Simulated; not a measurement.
## A series in volume per atom on LaPd₃

Results calculated with an electronic-structure code, not measured. Plane-wave density functional theory, PAW datasets, Gaussian smearing 0.05 eV: one cell with all forces under 0.002 eV/angstrom; stress (xx yy zz yz xz xy) and pressure positive in compression; spin moments; energy counted from the lowest of this functional's runs near zero pressure.

Cell of the first row (space group Pm-3m, No. 221):
```
CELL_PARAMETERS angstrom
4.12760 0.00000 0.00000
0.00000 4.12760 0.00000
0.00000 0.00000 4.12760
ATOMIC_POSITIONS crystal
La 0.00000 0.00000 0.00000
Pd 0.00000 0.50000 0.50000
Pd 0.50000 0.50000 0.00000
Pd 0.50000 0.00000 0.50000
```

Settings of every row: functional PBE; exact exchange fraction 0; fraction rule fixed; exchange screening 0 Å⁻¹; dispersion D3(BJ)-ATM; spin treatment none; moment partition spheres; spin axis none; wave cutoff 420 eV; k mesh 6x6x6; SCF start atoms; lower state search light; symmetry use detected.

Atom first moment, atom hubbard u: 0 on all atoms.

Limits: no spin-orbit coupling, which matters for these elements.

```csv
row,volume per atom (Å³),dispersion energy (meV per atom),pressure (GPa),energy above zero pressure cell (meV per atom)
1,17.581,-562.3,5.46,12.13
2,17.947,-551.9,2.57,2.95
3,18.313,?,?,?
4,18.453,-538.3,-0.9,0.37
5,18.679,-532.4,-2.28,2.59
6,18.895,-526.9,-3.51,6.46
7,19.046,-523.1,-4.32,10.13
```

Question: what dispersion energy should row 3 give?

Worked fit of dispersion energy. Take u = (V_r/V)^(2/3) − 1 with V_r = 18.566 Å³ an atom, which is twice the finite (Eulerian) strain; such expansions in the strain, on which the Birch-Murnaghan equation of state is built, carry the rest volume and the bulk modulus. The shown rows have u = 0.03701, 0.02286, 0.00408, -0.00404, -0.01164, -0.01687. Least squares give dispersion energy = −535.32 − 724.9 × u − 100 × u² meV per atom. All shown rows lie on it to the printed digit. The withheld row has u = 0.00919, so the fit gives −535.32 − 724.9 × (0.00919) − 100 × (0.00919)² = -542.0 meV per atom.

The calculation gave -542 meV per atom. The fit meets it to the printed digit.

The other values of row 3: pressure 0 GPa; energy above zero pressure cell 0 meV per atom.

Time and hardware: 7 timed runs behind this (inputs of 4 atoms) took 0.97 to 1.1 s of wall time each (median 0.99 s), on 4 threads of Arm Neoverse V1. Launch command: `dft run input.yaml --threads 4 --pin off --max-ram 6144MiB --backend cpu --events-out ev --progress --plain --runs-dir out`. The hosts were shared, and the program was a development build.
